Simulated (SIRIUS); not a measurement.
# MoSe2 (Fm-3m) in SIRIUS: reference runs

Aim: a first look at MoSe2 with PBE, on the cell as given.

All numbers are computed with SIRIUS 7.10.0; they aren't measurements. Logs are shortened: lines on timing, memory, paths and dates and some standing lists are left out, and cuts for length are marked. The log counts tension as positive stress, the text compression.

## 1. The crystal as given

Symmetry: Fm-3m, No. 225, cubic system. The conventional cell has a = 6.276 Å, b = 6.276 Å, c = 6.276 Å, α = 90.00°, β = 90.00°, γ = 90.00°. Mo (site symmetry m-3m) is surrounded by 8 Se at 2.72 Å. Se (site symmetry -43m) has 4 Mo at 2.72 Å as nearest neighbours.

The cell was built by a generator and needn't be a form met in nature.

## 2. Single point, PBE

Contents of sirius.json:

```json
{
  "control": {
    "processing_unit": "cpu",
    "verbosity": 2,
    "num_bands_to_print": 33,
    "print_forces": true,
    "print_stress": true
  },
  "parameters": {
    "electronic_structure_method": "pseudopotential",
    "xc_functionals": ["XC_GGA_X_PBE", "XC_GGA_C_PBE"],
    "gk_cutoff": 9.3,
    "pw_cutoff": 18.6,
    "ngridk": [7, 7, 7],
    "shiftk": [0, 0, 0],
    "smearing": "fermi_dirac",
    "smearing_width": 0.0018374661,
    "num_bands": 33,
    "num_mag_dims": 0,
    "num_dft_iter": 100,
    "energy_tol": 1e-08,
    "density_tol": 1e-06
  },
  "iterative_solver": {
    "type": "davidson",
    "min_tolerance": 1e-09,
    "tolerance_scale": [0.1, 0.25]
  },
  "mixer": {
    "type": "anderson",
    "beta": 0.7,
    "max_history": 8
  },
  "settings": {
    "tol_ne": 1e-10,
    "pseudo_grid_cutoff": 6.5
  },
  "unit_cell": {
    "lattice_vectors": [
      [0.0, 0.707106781187, 0.707106781187],
      [0.707106781187, 0.0, 0.707106781187],
      [0.707106781187, 0.707106781187, 0.0]
    ],
    "lattice_vectors_scale": 8.3866849962,
    "atom_coordinate_units": "lattice",
    "atom_types": ["Mo", "Se"],
    "atom_files": {
      "Se": "Se.json",
      "Mo": "Mo.json"
    },
    "atoms": {
      "Mo": [
        [0.0, 0.0, 0.0]
      ],
      "Se": [
        [0.75, 0.75, 0.75],
        [0.25, 0.25, 0.25]
      ]
    }
  }
}
```

Potentials or basis: PseudoDojo 0.4.1 PBE standard (scalar relativistic).

Run with:

```bash
$ upf_to_json Se.upf
$ upf_to_json Mo.upf
$ OMP_NUM_THREADS=1 sirius.scf --input=sirius.json --output=out.json --task=0
```

The log of the run:

```text
[info] SIRIUS version : 7.10.0
[info] number of MPI ranks           : 1
[info] MPI grid                      : 1 1
[info] maximum number of OMP threads : 1
[fft] FFT context for density and potential
[fft] =====================================
[fft]   comm size                             : 1
[fft]   plane wave cutoff                     : 18.6
[fft]   grid size                             : 54 54 54   total : 157464
[fft]   grid limits                           : -26 27   -26 27   -26 27
[fft]   number of G-vectors within the cutoff : 22620
[fft]   local number of G-vectors             : 22620
[fft]   number of G-shells                    : 1192
[fft] FFT context for coarse grid
[fft] =====================================
[fft]   comm size                             : 1
[fft]   plane wave cutoff                     : 18.6
[fft]   grid size                             : 54 54 54   total : 157464
[fft]   grid limits                           : -26 27   -26 27   -26 27
[fft]   number of G-vectors within the cutoff : 22620
[fft]   local number of G-vectors             : 22620
[fft]   number of G-shells                    : 1192
[unit cell] lattice vectors
[unit cell]   a1 :       0.0000000000      5.9302818325      5.9302818325
[unit cell]   a2 :       5.9302818325      0.0000000000      5.9302818325
[unit cell]   a3 :       5.9302818325      5.9302818325      0.0000000000
[unit cell] reciprocal lattice vectors
[unit cell]   b1 :      -0.5297543595      0.5297543595      0.5297543595
[unit cell]   b2 :       0.5297543595     -0.5297543595      0.5297543595
[unit cell]   b3 :       0.5297543595      0.5297543595     -0.5297543595
[unit cell] unit cell volume :       417.11518049 [a.u.^3]
[unit cell] 1/sqrt(omega)    :         0.04896345
[unit cell] MT volume        :         0.00000000 ( 0.00%)
[unit cell] IT volume        :       417.11518049 (100.00%)
[unit cell] number of atom types : 2
[unit cell] type id : 0 symbol : Mo mt_radius :  16.390000 num_atoms : 1
[unit cell] type id : 1 symbol : Se mt_radius :  12.130000 num_atoms : 2
[unit cell] total number of atoms : 3
[unit cell] number of symmetry classes : 2
[unit cell] number of PAW atoms : 0
[unit cell] atom id  type id  class id             position                      vector_field
[unit cell] ------------------------------------------------------------------------------------------
[unit cell]      0        0        0      0.00000   0.00000   0.00000      0.00000   0.00000   0.00000
[... 339 lines left out ...]
[find] Total energy                   :    -312.74746070 (Ha),    -625.49492140 (Ry)
[find] Free energy (E-TS)             :    -312.74884426 (Ha),    -625.49768853 (Ry)
[find] band gap (eV)                  :       0.00000000
[find] Efermi                         :       0.47170246
[find] iteration : 11, RMS : 1.045874375236e-07, energy difference : 7.526182344009e-09
[find] Hartree energy of density residual : 6.263345084378e-12
[find] bands are converged : true
[find] iterative solver converged : true
[find] converged after 12 SCF iterations!
[find] Charges and magnetic moments
[find] --------------------------------------------------------------------------------
[find] total charge          : 46.000000
[find] Energy
[find] --------------------------------------------------------------------------------
[find] valence_eval_sum               :     -29.35994227
[find] <rho|V^{XC}>                   :     -44.66563769
[find] <rho|E^{XC}>                   :     -58.70598276
[find] <mag|B^{XC}>                   :       0.00000000
[find] <rho|V^{H}>                    :     157.38363458
[find] one-electron contribution      :    -142.07793916 (Ha),    -284.15587832 (Ry)
[find] hartree contribution           :      78.69181729
[find] xc contribution                :     -58.70598276
[find] ewald contribution             :    -190.65536607
[find] PAW contribution               :       0.00000000
[find] smearing (-TS)                 :      -0.00138356
[find] SCF correction                 :       0.00000999
[find] Total energy                   :    -312.74746070 (Ha),    -625.49492140 (Ry)
[find] Free energy (E-TS)             :    -312.74884426 (Ha),    -625.49768853 (Ry)
[find] band gap (eV)                  :       0.00000000
[find] Efermi                         :       0.47170246
[ground_state] === stress tensor components [kbar] ===
[ground_state] === stress_kin ===
[ground_state] -84265.109778   -0.000000    0.000000
[ground_state]    -0.000000-84265.109778    0.000000
[ground_state]     0.000000    0.000000-84265.109778
[ground_state] === stress_har ===
[ground_state] -18501.627378   -0.000000    0.000000
[ground_state]    -0.000000-18501.627378    0.000000
[ground_state]     0.000000    0.000000-18501.627378
[ground_state] === stress_ewald ===
[ground_state] 44825.938224    0.000000   -0.000000
[ground_state]     0.00000044825.938224   -0.000000
[ground_state]    -0.000000   -0.00000044825.938224
[ground_state] === stress_vloc ===
[ground_state]  5948.988015    0.000000    0.000000
[ground_state]     0.000000 5948.988015   -0.000000
[ground_state]     0.000000   -0.000000 5948.988015
[ground_state] === stress_xc ===
[ground_state] -9432.604593   -0.000000   -0.000000
[ground_state]    -0.000000-9432.604593    0.000000
[ground_state]    -0.000000    0.000000-9432.604593
[ground_state] === stress_core ===
[ground_state] 19894.580934    0.000000   -0.000000
[ground_state]     0.00000019894.580934   -0.000000
[ground_state]    -0.000000   -0.00000019894.580934
[ground_state] === stress_nonloc ===
[ground_state] 41570.980877    0.000000   -0.000000
[ground_state]     0.00000041570.980877   -0.000000
[ground_state]    -0.000000   -0.00000041570.980877
[ground_state] === stress_us_nl ===
[ground_state] 41570.980877    0.000000   -0.000000
[ground_state]     0.00000041570.980877   -0.000000
[ground_state]    -0.000000   -0.00000041570.980877
[ground_state] === stress_total ===
[ground_state]    41.146301    0.000000    0.000000
[ground_state]     0.000000   41.146301   -0.000000
[ground_state]     0.000000   -0.000000   41.146301
[ground_state] ==== total Forces in Ha/bohr =====
[ground_state] atom:    0, force:       0.0000000      0.0000000      0.0000000
[ground_state] atom:    1, force:       0.0000000      0.0000000      0.0000000
[ground_state] atom:    2, force:       0.0000000     -0.0000000     -0.0000000
[ground_state] ==== ultrasoft contribution from Qij =====
[ground_state] atom:    0, force:       0.0000000      0.0000000      0.0000000
[ground_state] atom:    1, force:       0.0000000      0.0000000      0.0000000
[ground_state] atom:    2, force:       0.0000000      0.0000000      0.0000000
[ground_state] ==== non-local contribution from Beta-projector =====
[ground_state] atom:    0, force:       0.0000000      0.0000000      0.0000000
[ground_state] atom:    1, force:       0.0000000      0.0000000      0.0000000
[ground_state] atom:    2, force:       0.0000000     -0.0000000     -0.0000000
[ground_state] ==== contribution from local potential =====
[ground_state] atom:    0, force:       0.0000000      0.0000000      0.0000000
[ground_state] atom:    1, force:      -0.0000000     -0.0000000     -0.0000000
[ground_state] atom:    2, force:       0.0000000      0.0000000      0.0000000
[ground_state] ==== contribution from core density =====
[ground_state] atom:    0, force:       0.0000000      0.0000000      0.0000000
[ground_state] atom:    1, force:       0.0000000      0.0000000      0.0000000
[ground_state] atom:    2, force:       0.0000000      0.0000000      0.0000000
[ground_state] ==== Ewald forces from ions =====
[ground_state] atom:    0, force:       0.0000000      0.0000000      0.0000000
[ground_state] atom:    1, force:       0.0000000      0.0000000      0.0000000
[ground_state] atom:    2, force:       0.0000000     -0.0000000      0.0000000
[~DFT_ground_state] local op. applied: 18469
[~DFT_ground_state] evp. work count: 2269.16
[~DFT_ground_state] number of iterative solver steps: 891
```

It took 2.4 min on 1 thread of Arm Neoverse V1, shared host; peak memory 0.44 GiB.

Results:

```yaml
Free_energy: -8510.3296 eV
Pressure: -4.1 GPa
Band_gap_on_the_k_mesh: none (metal or under the smearing width)
```
